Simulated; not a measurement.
Molecular dynamics on a 1×1×1 supercell (4 atoms) of Ga₂BiSb (ordering on zincblende), relaxed with r2SCAN. Forces come from PBEsol: Langevin thermostat and barostat (NPT), 1000 K, steps of 1 fs. Computed, non-magnetic; the trajectory is short and the cell small, so nothing here is a converged average. The structure comes from a prototype and may be hypothetical.

```yaml
crystal:
  lattice:
    - [2.2081185687, 1.2748578501, 7.2028009774]
    - [-2.2081185687, 1.2748578501, 7.2028009774]
    - [0.0, -2.5497157001, 7.2028009774]
  atoms:
    - { symbol: Sb, position: [-0.0001448934, -0.0001448934, -0.0001448934] }
    - { symbol: Bi, position: [0.5000808493, 0.5000808493, 0.5000808493] }
    - { symbol: Ga, position: [0.6270726526, 0.6270726526, 0.6270726526] }
    - { symbol: Ga, position: [0.1229913916, 0.1229913916, 0.1229913916] }
kpoints:
  mp_grid: { grid: [4, 4, 4] }
hamiltonian:
  xc: pbesol
scf:
  occupations: { method: fermi_dirac, width: 0.086 }
md:
  ensemble: npt_langevin
  temperature: 1000
  timestep: 1.0
  n_steps: 20
  initial_velocities: maxwell_boltzmann
  seed: 4286
```

Command: `dft run input.yaml --threads 4 --pin off --max-ram 3686MiB --backend cpu --events-out ev --progress --plain --runs-dir out`. Wall time 72 s on 4 threads of Arm Neoverse V1, on a shared host; peak host memory 0.58 GiB.

| step | t (fs) | T (K) | free energy F from step 0 (meV/atom) | kinetic energy (meV/atom) | pressure (GPa) | volume (Å³/atom) | largest force (eV/Å) |
| --- | --- | --- | --- | --- | --- | --- | --- |
| 0 | 0 | 750 | 0.0 | 96.9 | 0.27 | 30.41 | 0.06 |
| 1 | 1 | 720 | 0.1 | 93.1 | 0.26 | 30.41 | 0.08 |
| 2 | 2 | 765 | 0.4 | 98.8 | 0.27 | 30.42 | 0.11 |
| 3 | 3 | 751 | 0.8 | 97.0 | 0.26 | 30.43 | 0.16 |
| 4 | 4 | 800 | 1.4 | 103.4 | 0.29 | 30.43 | 0.21 |
| 5 | 5 | 733 | 2.1 | 94.7 | 0.26 | 30.44 | 0.26 |
| 6 | 6 | 682 | 2.9 | 88.2 | 0.22 | 30.45 | 0.31 |
| 7 | 7 | 649 | 3.8 | 83.9 | 0.21 | 30.46 | 0.35 |
| 8 | 8 | 696 | 4.8 | 90.0 | 0.23 | 30.47 | 0.40 |
| 9 | 9 | 752 | 6.0 | 97.2 | 0.25 | 30.48 | 0.45 |
| 10 | 10 | 783 | 7.3 | 101.2 | 0.29 | 30.48 | 0.50 |
| 11 | 11 | 762 | 8.8 | 98.5 | 0.33 | 30.46 | 0.55 |
| 12 | 12 | 710 | 10.3 | 91.8 | 0.38 | 30.43 | 0.60 |
| 13 | 13 | 595 | 11.9 | 76.9 | 0.39 | 30.40 | 0.64 |
| 14 | 14 | 709 | 13.5 | 91.6 | 0.49 | 30.38 | 0.70 |
| 15 | 15 | 670 | 15.4 | 86.6 | 0.53 | 30.36 | 0.75 |
| 16 | 16 | 744 | 17.4 | 96.1 | 0.65 | 30.33 | 0.81 |
| 17 | 17 | 694 | 19.7 | 89.8 | 0.72 | 30.28 | 0.87 |
| 18 | 18 | 752 | 22.1 | 97.2 | 0.85 | 30.24 | 0.93 |
| 19 | 19 | 897 | 24.9 | 115.9 | 1.04 | 30.18 | 0.99 |
| 20 | 20 | 1015 | 28.2 | 131.2 | 1.24 | 30.11 | 1.06 |

The temperature starts at 750 K, is lowest at step 13 (595 K, 13 fs) and ends at 1015 K. The first value is 3/4 of the setting, since velocities are drawn without the motion of the centre of mass and T is counted over all atoms.

Positions (Å) and forces (eV/Å) at step 20:
```
cell (Å): 2.201 1.271 7.179; -2.201 1.271 7.179; 0.000 -2.541 7.179
Sb  -0.039  -0.050   0.062    -0.087   0.322  -0.788
Bi  -0.005   0.013  10.735     0.783  -0.644   0.297
Ga  -0.052  -0.001  13.472     0.074  -0.292   0.294
Ga   0.097  -0.083   2.625    -0.769   0.614   0.197
```
